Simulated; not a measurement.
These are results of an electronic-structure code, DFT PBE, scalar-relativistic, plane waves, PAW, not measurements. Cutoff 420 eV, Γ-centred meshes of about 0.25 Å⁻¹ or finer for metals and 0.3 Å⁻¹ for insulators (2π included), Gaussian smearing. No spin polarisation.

All energies are static (0 K, no zero-point motion).

Compare these two cells of GaP₂, each relaxed at this level.

A.

```
CELL_PARAMETERS angstrom
4.96015 0.00000 0.00000
0.00000 6.12563 0.00000
0.00000 0.00000 3.64092
ATOMIC_POSITIONS crystal
Ga 0.50000 0.00000 0.50000
Ga 0.00000 0.50000 0.00000
P 0.16578 0.10692 0.00000
P 0.83422 0.89308 0.00000
P 0.66578 0.39308 0.50000
P 0.33422 0.60692 0.50000
```

B.

```
CELL_PARAMETERS angstrom
-3.68908 3.68908 2.30947
3.68908 -3.68908 2.30947
3.68908 3.68908 -2.30947
ATOMIC_POSITIONS crystal
Ga 0.75000 0.25000 0.50000
Ga 0.00000 0.00000 0.00000
P 0.37500 0.55912 0.68412
P 0.30912 0.12500 0.68412
P 0.87500 0.69088 0.31588
P 0.44088 0.62500 0.31588
```

Question: Which is lower in energy, and by how much?

Answer: A is lower, by 17 meV/atom. A has the marcasite type, space group Pnnm (No. 58), 18.4 Å³/atom and no gap on its mesh; B has space group I4_122 (No. 98), 21.0 Å³/atom and no gap. Counting P atoms around Ga (those within 1.25 times the shortest such distance or 1.15 times the sum of covalent radii), A has Ga 6 and B has Ga 4. A holds P–P pairs (shortest 2.10 Å); B holds P–P chains (shortest 2.24 Å). The denser one is the lower, and pressure would at first widen the difference. Both come from trial cells of a structure search.

For metals, differences of a few meV/atom aren't resolved. With atoms moved at random, A and B came back.

Wall-clock times, where recorded: PBE cell relaxation (2 runs, 6 atoms), 43 to 60 s each on one thread; PBE phonon run, 2.5 min on 3 threads. They ran on Intel Xeon 6975P-C (Granite Rapids). Launch command of the longest: `dft run input.yaml --threads 3 --pin off --max-ram 7680MiB --backend cpu --events-out ev --progress --plain --runs-dir out`. This isn't a like-for-like benchmark. The hosts were shared, so the times are rough. The program was a development build.
